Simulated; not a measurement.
Level of theory: DFT PBE, scalar-relativistic, plane waves, PAW. Cutoff 420 eV, Γ-centred meshes of about 0.25 Å⁻¹ or finer for metals and 0.3 Å⁻¹ for insulators (2π included), Gaussian smearing. These runs have no spin polarisation.

Temperature and zero-point effects are left out.

Compare these two cells of ScTi2O2, each relaxed at this level.

A.

Space group R-3m:H (No. 166). a = 3.048 Å, b = 3.048 Å, c = 22.228 Å, α = 90.00°, β = 90.00°, γ = 120.00°
```json
{"atom": "Sc", "site": "3a", "symmetry": "-3m", "x": "0.0000", "y": "0.0000", "z": "0.0000"}
{"atom": "Ti", "site": "6c", "symmetry": "3m", "x": "0.0000", "y": "0.0000", "z": "0.7825"}
{"atom": "O", "site": "6c", "symmetry": "3m", "x": "0.6667", "y": "0.3333", "z": "0.7250"}
```

B.

Space group P6_3/mmc (No. 194). a = 3.025 Å, b = 3.025 Å, c = 15.033 Å, α = 90.00°, β = 90.00°, γ = 120.00°
```csv
atom,site,symmetry,x,y,z
Sc,2c,-6m2,0.3333,0.6667,0.2500
Ti,4f,3m.,0.6667,0.3333,0.0750
O,4e,3m.,0.0000,0.0000,0.1586
```

Problem. Which is lower in energy, and by how much?

Solution. They are level within the accuracy (6 meV/atom apart, with A the lower in these runs). A has space group R-3m (No. 166), 11.9 Å³/atom and no gap on its mesh; B has space group P6_3/mmc (No. 194), 11.9 Å³/atom and no gap. In A, Sc is surrounded by 6 O at 2.19 Å, 6 Sc at 3.05 Å and 6 Ti at 3.12 Å; Ti is surrounded by 3 O at 2.17 Å, 3 Ti at 2.86 Å, 6 Ti at 3.05 Å and 3 Sc at 3.12 Å; O is surrounded by 3 Ti at 2.17 Å and 3 Sc at 2.19 Å. In B, around Sc lie 6 O at 2.22 Å, 6 Sc at 3.02 Å and 6 Ti at 3.16 Å; around Ti lie 3 O at 2.15 Å, 3 Ti at 2.85 Å, 6 Ti at 3.02 Å and 3 Sc at 3.16 Å; O is surrounded by 3 Ti at 2.15 Å and 3 Sc at 2.22 Å. Both come from trial cells of a structure search.

For metals, differences of a few meV/atom aren't resolved. In R-3m an odd number of electrons in the primitive cell allows no gap without spin; a larger cell or a magnetic state could open one. Trial moments fell under 0.15 μB along the way in R-3m and P6_3/mmc; another start might hold them. With atoms moved at random, A and B came back.

Wall times, where recorded: PBE cell relaxation (4 runs, 5 to 10 atoms), 24 to 37 s each on one thread; PBE phonon run, 4.7 min on 3 threads. They ran on AMD EPYC 9R45 (Zen 5). Launch command of the longest: `dft run input.yaml --threads 3 --pin off --max-ram 7680MiB --backend cpu --events-out ev --progress --plain --runs-dir out`. This isn't a like-for-like benchmark. The hosts were shared, and the program was a development build.
